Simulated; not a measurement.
This log comes from an electronic-structure code, run on MgSe in the zincblende structure. It starts from the PBE minimum.

The cell given to it:
```cif
data_structure
_symmetry_space_group_name_H-M 'P 1'
_symmetry_Int_Tables_number 1
_cell_length_a 4.2392
_cell_length_b 4.2392
_cell_length_c 4.2392
_cell_angle_alpha 60.000
_cell_angle_beta 60.000
_cell_angle_gamma 60.000
_cell_volume 53.87
loop_
_atom_site_label
_atom_site_type_symbol
_atom_site_fract_x
_atom_site_fract_y
_atom_site_fract_z
_atom_site_occupancy
Mg1 Mg 0.00000 0.00000 0.00000 1
Se1 Se 0.25000 0.25000 0.25000 1
```

What the program printed (shortened):
```
Functional definition: r2SCAN
Crystal: 2 atoms, lattice volume = 53.869 Å³
Basis set: ecut = 500 eV, 1363 PW (Γ)
Bands: 17, of which v1, the nominal top of the filled ones, is band 13 counted from 1 (12 counted from 0)
Symmetry: 24 space group operations
Space group: F-43m (ITA 216)
k-points: 16 of 216 (time reversal used)
preconditioner: auto → none  [insulator: Δε(μ)=3.220 eV  σ=0.020 eV  ℏωp=14.3 eV]
relax step 1: F+E_penalty+E_count = -7407.46284092 eV  P = -1.140 GPa  Ω = 53.869 Å³
relax step 2: F+E_penalty+E_count = -7407.46760586 eV  P = +0.001 GPa  Ω = 52.584 Å³
relax step 3: F+E_penalty+E_count = -7407.46749537 eV  P = +0.002 GPa  Ω = 52.584 Å³  (SCF on a basis re-selected at this cell)
Free energy (F): -7407.467495 eV
Fermi energy:    5.533433 eV
--- Per-component energies (eV) ---
  E_band       = -800.788426
  E_kinetic    = 195.618179
  E_local      = -4411.769583
  E_nonlocal   = -500.591921
  E_hartree    = 1945.142794
  E_xc         = -126.506806
  E_vxc        = -146.494770
  E_paw        = -2220.860652
  E_vpaw       = 164.364222
  E_vtau       = 7.800075
  E_ewald      = -2286.708322
  E_core_change = -1.790978
--- Stress (GPa, compression-positive) ---
        0.001562       0.000000       0.000000
        0.000000       0.001562       0.000000
        0.000000       0.000000       0.001562
  P = ⅓ Tr σ = 0.0016 GPa (0.016 kbar)
--- Relaxed structure (2 steps of the walk, 2 accepted, 1 SCFs on fresh bases) ---
  F+E_penalty+E_count = -7407.46749537 eV
  cell:  # Å, volume = 52.5838 Å³
    - [0.000000, 2.973541, 2.973541]
    - [2.973541, 0.000000, 2.973541]
    - [2.973541, 2.973541, 0.000000]
  atoms:
    - { symbol: Mg, position: [0.000000, 0.000000, 0.000000] }
    - { symbol: Se, position: [0.250000, 0.250000, 0.250000] }
```

Q: Which of these blocks stood in the input: relax, gw, phonons, dielectric, magnetization (spin_orbit)?

A: relax. The relax steps with a changing cell volume need the relax block with cell.

Q: Which k mesh was typed?

A: 6×6×6, Γ-centred.

Q: How were the bands filled?

A: With smearing of width σ = 0.02 eV (Fermi-Dirac in this run).

Command: `dft run input.yaml --threads 2 --pin off --max-ram 2211MiB --backend cpu --events-out ev --progress --plain --runs-dir out`. Wall time 6.4 s on 2 threads of Intel(R) Xeon(R) Platinum 8375C CPU @ 2.90GHz (Ice Lake), with other jobs on the host, load about 0.6 per core; peak host memory 0.51 GiB.

Note: simulated data, non-magnetic, for a generated structure that need not be the stable one.
